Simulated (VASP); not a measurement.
Wanted: the native input for a VASP 6.6.1 run.

```
Task                   : relaxation of cell and atoms
Functional             : PBE
Potentials or basis    : VASP PAW PBE potentials, release 64 (Sc_sv)
Cutoff                 : 700 eV
k mesh                 : 16 × 16 × 8
Occupations            : methfessel-paxton, width 0.1 eV
Spin                   : no spin polarisation
Dipole correction      : no
Further INCAR settings : ALGO = Normal; EDIFF = 1e-06; IBRION = 2; EDIFFG = -0.01; NSW = 90; ISIF = 3
```

The structure of Sc (an interface model) lies in POSCAR:

```
Sc
1.0
    3.3186409900      0.0000000000      0.0000000000
   -1.6593204900      2.8740274300      0.0000000000
    0.0000000000      0.0000000000     10.3314266800
Sc
4
Direct
    0.0000000000      0.0000000000      0.0000000000
    0.3333330000      0.6666670000      0.2500000000
    0.6666670000      0.3333330000      0.5000000000
    0.3333330000      0.6666670000      0.7500000000
```

The cell was built by a generator and needn't be a form met in nature.

One way to write it, as run:

INCAR

```
PREC     = Accurate       # precision mode
ENCUT    = 700            # plane-wave cutoff, eV
EDIFF    = 1E-6           # SCF threshold, eV
ISMEAR   = 1              # smearing method
SIGMA    = 0.1            # smearing width, eV
LREAL    = False          # projectors in reciprocal space
LASPH    = True           # aspherical terms in the spheres
NELM     = 120            # most SCF steps
ALGO     = Normal         # electronic algorithm
ISIF     = 3              # what is computed and relaxed
LWAVE    = False          # write WAVECAR
LCHARG   = False          # write CHGCAR
GGA      = PE             # functional
IBRION   = 2              # ionic algorithm
NSW      = 90             # ionic steps
EDIFFG   = -0.01          # ionic threshold
LATTICE_CONSTRAINTS= .FALSE. .FALSE. .TRUE.
KPAR     = 2
```

KPOINTS

```
regular mesh
0
Gamma
  16 16 8
```

Potentials or basis: VASP PAW PBE potentials, release 64 (Sc_sv).

Launch:

```sh
$ cat potpaw_PBE.64/Sc_sv/POTCAR > POTCAR
$ mpirun -np 2 vasp_std > vasp.out
```

It gave:

```yaml
Relaxed_volume: 24.91 Å³/atom
Relaxed_cell: a = 3.319 Å, b = 3.319 Å, c = 10.445 Å, α = 90.00°, β = 90.00°, γ = 120.00°
Space_group_after_relaxing_to_0.05_Å: P6_3/mmc (No. 194)
Energy_gained_by_relaxing: 0.9 meV/atom
Ionic_steps: 3
Pressure_after_relaxing: -0.6 GPa
Band_gap_on_the_k_mesh: none (metal or under the smearing width)
```

Wall time 7.3 min on 2 MPI ranks on Intel(R) Xeon(R) Platinum 8488C (Sapphire Rapids), with other jobs on the host, peak memory 0.59 GiB a rank.
